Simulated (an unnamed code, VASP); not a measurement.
**Two plane-wave programs on InH2N**

```
In N H
1.0
     3.54423    0.00000    0.00000
    -1.77211    3.06939    0.00000
     0.00000    0.00000   32.00000
In N H
1 1 2
Direct
  0.33333 0.66667 0.51251
  0.66667 0.33333 0.48766
  0.33333 0.66667 0.56639
  0.66667 0.33333 0.45563
```

Alike in both runs: task single point; functional PBE; dispersion D3(BJ); k mesh 9 × 9 × 1; occupations gaussian, width 0.02 eV; non-collinear spin, spin-orbit coupling.

```csv
,VASP,unnamed code
version,VASP 6.6.1,unnamed code
potentials or method,"VASP PAW PBE potentials, release 64 (In_d, N, H)","plane waves, PAW"
plane-wave cutoff (eV),520,420
valence electrons in the cell,20,20
```

|  | VASP | unnamed code | unnamed code less VASP |
| --- | --- | --- | --- |
| gap on the k mesh at the Fermi level (eV) | 2.27 | 2.28 | +0.003 |
| least direct gap on the mesh (eV) | 2.27 | 2.28 | +0.003 |
| rms of the force components (eV/Å) | 0.018 | 0.003 | -0.0142 |
| net moment per atom (μB) | 0.00 | 0.00 | 0.000 |
| dispersion energy (meV/atom) | -72.7 | -72.7 | +0.01 |

Atom by atom the forces differ by 0.016 eV/Å (rms over components). With one functional, cell and mesh, what is left measures potentials, basis and numerics.
